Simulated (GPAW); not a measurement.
Wanted: an ASE script for a GPAW 26.7.0 run.

```
Task                : optical spectrum
Functional          : AM05
Potentials or basis : PAW data sets generated in the run's folder for this functional
Cutoff              : 600 eV
Basis               : pw
k mesh              : 7 × 7 × 6
Occupations         : fermi-dirac, width 0.001 eV
Spin                : no spin polarisation
Response ecut       : 50 eV
Eta                 : 0.1 eV
Maxiter             : 150
Response k mesh     : 18 × 18 × 13
Domega0             : 0.05 eV
Omega2              : 10 eV
Kernel              : RPA
Scissors            : 0 eV
Response bands      : 25
Directions          : ["x", "z"]
Intraband           : no
```

GaF:

```
Ga F
1.0
     2.88766    0.00000    0.00000
     0.00000    2.88766    0.00000
     0.00000    0.00000    3.91613
Ga F
1 1
Direct
  0.00000 0.00000 0.00000
  0.50000 0.50000 0.50000
```

The cell was built by a generator and needn't be a form met in nature.

One way to write it, as run:

run.py

```python
from ase import Atoms
from ase.dft.bandgap import bandgap
from ase.io import write
from gpaw import GPAW, PW, setup_paths
from gpaw.response.df import DielectricFunction

setup_paths.insert(0, '.')

atoms = Atoms(['Ga', 'F'],
              cell=[[2.8876551, 0.0, 0.0],
                    [0.0, 2.8876551, 0.0],
                    [0.0, 0.0, 3.9161309]],
              scaled_positions=[[0.0, 0.0, 0.0],
                                [0.5, 0.5, 0.5]],
              pbc=True)

calc = GPAW(mode=PW(600),
            xc='AM05',
            kpts={'size': (7, 7, 6), 'gamma': True},
            occupations={'name': 'fermi-dirac', 'width': 0.001},
            nbands=13,
            convergence={'density': 1e-06},
            maxiter=150,
            txt='gpaw.txt')
atoms.calc = calc
energy = atoms.get_potential_energy()
calc.write('gs.gpw')
write('result.traj', atoms)
print(f'Energy: {energy:.6f} eV')
print('Fermi level:', round(calc.get_fermi_level(), 4), 'eV')
print(f'Gap: {bandgap(calc)[0]:.4f} eV, direct: {bandgap(calc, direct=True)[0]:.4f} eV')

dense = calc.fixed_density(kpts={'size': (18, 18, 13), 'gamma': True},
                           nbands=31, convergence={'bands': 25, 'eigenstates': 1e-7},
                           update_fermi_level=True, txt='dense.txt')
dense.write('dense.gpw', mode='all')

df = DielectricFunction('dense.gpw', frequencies={'type': 'nonlinear', 'domega0': 0.05, 'omega2': 10},
                        eta=0.1, ecut=50, nbands=25, intraband=False, txt='df.txt')
for direction in ['x', 'z']:
    df.get_dielectric_function(xc='RPA', direction=direction, filename=f'df_{direction}.csv')
    e0, e = df.get_macroscopic_dielectric_constant(xc='RPA', direction=direction)
    print(f'{direction}: static eps {e0:.4f} without, {e:.4f} with local fields')
```

Potentials or basis: PAW data sets generated in the run's folder for this functional, pw.

Run with:

```console
$ gpaw-setup -f AM05 F Ga
$ OMP_NUM_THREADS=1 python run.py
```

It gave:

| Quantity | Value |
| --- | --- |
| Band gap on the k mesh | 0.73 eV, indirect (least direct gap 1.97 eV) |

Caveat: the long-wavelength limit can be off by a per cent or two; independent-particle spectra lack excitons; an odd mesh through Γ misses points on the zone boundary, where band edges often lie.

Wall time 3.8 min on 1 thread of Arm Neoverse V1 (shared host), peak memory 0.58 GiB.
